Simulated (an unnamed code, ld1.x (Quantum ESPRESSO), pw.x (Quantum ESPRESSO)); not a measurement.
**silver (Ag): does the TM potential hold in the solid?**

```json
{"Element": "silver", "Generator": "ld1.x (Quantum ESPRESSO) 7.5", "Type": "norm-conserving Troullier–Martins (Kleinman–Bylander form)", "Functional": "LDA (PW92)", "Relativity": "scalar-relativistic", "Frozen core": "[Kr]", "Valence charge": "11", "Reference configuration": "4d10 5s1 5p0", "Partial waves": "5s (bound): rc 2.50 bohr; 4d (bound): rc 1.20 bohr; 4f channel at 0.15 Ry: rc 2.80 bohr; 5p (bound, empty): rc 3.05 bohr", "Local potential": "the p channel", "Core correction": "none"}
```

Atomic tests: cutoffs needed: 80 Ry and 100 Ry (the cutoffs (Ry, on a coarse ladder) from which the occupation-weighted sum of valence levels, in a spherical-Bessel basis at the reference potential, stays within 10 and 1 mRy of its value at 400 Ry); ghost test: no extra level below or beside the all-electron valence levels (s, d, f, p tested) (spherical-Bessel basis up to 400 Ry, 20 bohr box); configuration tests: 1 of 9 tests not solved or not reliable.

Crystal test: fcc Ag in pw.x 7.5, no spin, 14³ k-points, Fermi–Dirac smearing 0.01 Ry, cutoffs 120/480 Ry. The reference is all-electron LAPW (unnamed code) with the same functional, mesh and smearing; V0 and B0 come from Birch–Murnaghan fits to the pressures at five volumes. Errors are pseudo minus all-electron; Δ is the rms difference of the E(V) curves that follow from these fits, minima aligned, over ±6 % about the mean V0. Mesh and smearing are coarse, so the numbers serve the comparison and aren't converged zero-temperature values; the lattice is a test structure that the element need not adopt.

```
V (Å³/atom)  P all-electron (GPa)  P pseudo (GPa)
     15.357                  6.61           13.54
     15.761                  2.36            8.58
     16.165                 -1.23            4.38
     16.569                 -4.25            0.80
     16.973                 -6.80           -2.23
```

All-electron: a0 = 4.002 Å (V0 = 16.02 Å³/atom), B0 = 138.7 GPa.

Pseudopotential: mean pressure error (GPa): +5.68; a0 (Å): 4.055; a0 error (%): +1.34; B0 error (%): -6.1; Δ (meV/atom): 19.2. The largest radius (3.05 bohr) exceeds half the bond length (2.68 bohr), so the spheres overlap, which is one possible source of error among others. This is a poor potential for the solid. Atomic configuration tests: 1 of 9 tests not solved or not reliable.

Q: At the middle volume, how do free energy and pressure move when the wave cutoff is lowered (ecutrho kept at four times it)?

A:

| cutoff (Ry) | shift of F (meV/atom) | shift of P (GPa) |
| --- | --- | --- |
| 54 | +2895.3 | -130.04 |
| 72 | +251.2 | -17.79 |
| 96 | +2.6 | -0.29 |

The run at the middle volume (104 k-points, 7 iterations) took about 39 s on one core of a shared host (Neoverse-V1, 32 threads, 247 GiB, load 23).
